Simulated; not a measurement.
The numbers come from plane-wave PAW DFT: PBEsol, no spin polarisation, 420 eV, 5×5×5 Γ-centred k points, gaussian occupations (width 0.2924 eV). Nothing was relaxed.

Computed maps in the lattice plane spanned by a (left to right, 5.76 Å, 17 points from zero) and b (bottom to top, 5.76 Å, 17 points from zero), 90° apart, at height 0.000 along c. The fields are smooth PAW ones with compensation charges, not the true ones near nuclei.

Valence density. Digits on a logarithmic scale: 0 up to 0.03 e/Å³, each further digit a factor of 1.6, 9 from 1.3 e/Å³ up:
```
99964321000124699
99754332101234579
76554443222344556
44445544333445444
22344554444455433
11234455445554432
00123454334544321
00023443223443210
00123443223443200
01234454334543210
12344555445544321
23345544444554432
44445443334455444
76554432223444556
99754321012334579
99964210001234699
99974210000124799
```

ELF. Ten even steps from '0' (0.01) to '9' (0.87):
```
87521110000001257
55312331000122135
22124653101244212
11246764212466421
00246776324677631
00124677326776531
00012463003764310
00001220110332100
00012330110221000
00134673003642100
01356776237764210
01367764236776420
11246642124676421
22124421013564212
55312210001332135
87521000000111257
98521000000001258
```

Q: The cell is AlAgS₂. Which atoms lie within 0.2 Å of this plane, and where (fractions of a and b)?

A: Ag at (0.00, 0.00), Al at (0.50, 0.50). The whole cell:
```
Ag S Al
1.0
     0.00000    5.75632    0.00000
     5.75632    0.00000    0.00000
     2.87816    2.87816   -5.19480
Ag S Al
2 4 2
Direct
  0.00000 0.00000 0.00000
  0.75000 0.25000 0.50000
  0.37500 0.39500 0.75000
  0.60500 0.12500 0.25000
  0.87500 0.85500 0.75000
  0.14500 0.62500 0.25000
  0.50000 0.50000 0.00000
  0.25000 0.75000 0.50000
```

Origin: a known structure type with other elements, at an estimated volume, so it need not be a known compound. Caveats: wide smearing.

Cost: the run behind this (8 atoms in its input) took 1.9 min on one thread (processor not recorded). The program was a development build.
